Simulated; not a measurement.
Method: DFT PBE, scalar-relativistic, plane waves, PAW. Settings: cutoff 420 eV, Γ-centred meshes spaced at most about 0.3 Å⁻¹, and about 0.25 Å⁻¹ or finer for metals (2π included), Gaussian smearing. Spin is collinear in cells that carry moments; the others ran without spin or lost their moments.

All energies are static (0 K, no zero-point motion).

Two forms of TiGe4 were relaxed alike.

A. (no moments)

```
CELL_PARAMETERS angstrom
4.91241 0.00000 0.00000
0.00000 4.91241 0.00000
0.00000 0.00000 4.91241
ATOMIC_POSITIONS crystal
Ti 0.00000 0.00000 0.00000
Ge 0.50000 0.00000 0.00000
Ge 0.00000 0.50000 0.00000
Ge 0.00000 0.00000 0.50000
Ge 0.50000 0.50000 0.50000
```

B. (parallel moments up to 1.7 μB)

```
CELL_PARAMETERS angstrom
4.89049 0.00000 0.00000
0.00000 4.89049 0.00000
0.00000 0.00000 4.89049
ATOMIC_POSITIONS crystal
Ti 0.00000 0.00000 0.00000
Ge 0.00000 0.50000 0.50000
Ge 0.50000 0.00000 0.50000
Ge 0.50000 0.50000 0.00000
Ge 0.50000 0.50000 0.50000
```

Task: Which placement of the atoms is lower in energy, and by how much?

Result: A is lower, by 0.44 eV/atom. The two share one framework of sites and differ in which element sits where. A has space group Pm-3m (No. 221), 23.7 Å³/atom and no gap on its mesh; B has space group Pm-3m (No. 221), 23.4 Å³/atom and no gap. Counting Ge atoms around Ti (those within 1.25 times the shortest such distance or 1.15 times the sum of covalent radii, 1.27 where that leaves under three; a plus sign parts nearer from farther groups; the shortest distance is added where it exceeds 1.18 times the sum of covalent radii), A has Ti 6 and B has Ti 12+8 from 3.5 Å. B holds Ge–Ge bonds in all directions (shortest 2.45 Å); in A the shortest Ge–Ge distance is 3.47 Å. Their magnetic states differ too. Even the lower one lies +0.45 eV/atom against the reference forms of the elements (uncorrected), so neither is stable at this level. In A, Ti is surrounded by 6 Ge at 2.46 Å; Ge on a site of symmetry 4/mmm has 2 Ti at 2.46 Å and 12 Ge at 3.47 Å; around Ge on a site of symmetry m-3m lie 12 Ge at 3.47 Å (long against the sum of covalent radii). In B, Ti is surrounded by 12 Ge at 3.46 Å and 8 Ge at 4.24 Å; around Ge on a site of symmetry 4/mmm lie 2 Ge at 2.45 Å, 4 Ti at 3.46 Å and 8 Ge at 3.46 Å; around Ge on a site of symmetry m-3m lie 6 Ge at 2.45 Å. Both come from invented guesses. The lowest form computed isn't among them: it has space group Im-3m (No. 229), 20.3 Å³/atom and lies 0.53 eV/atom below the best shown.

Another magnetic order may lie lower.
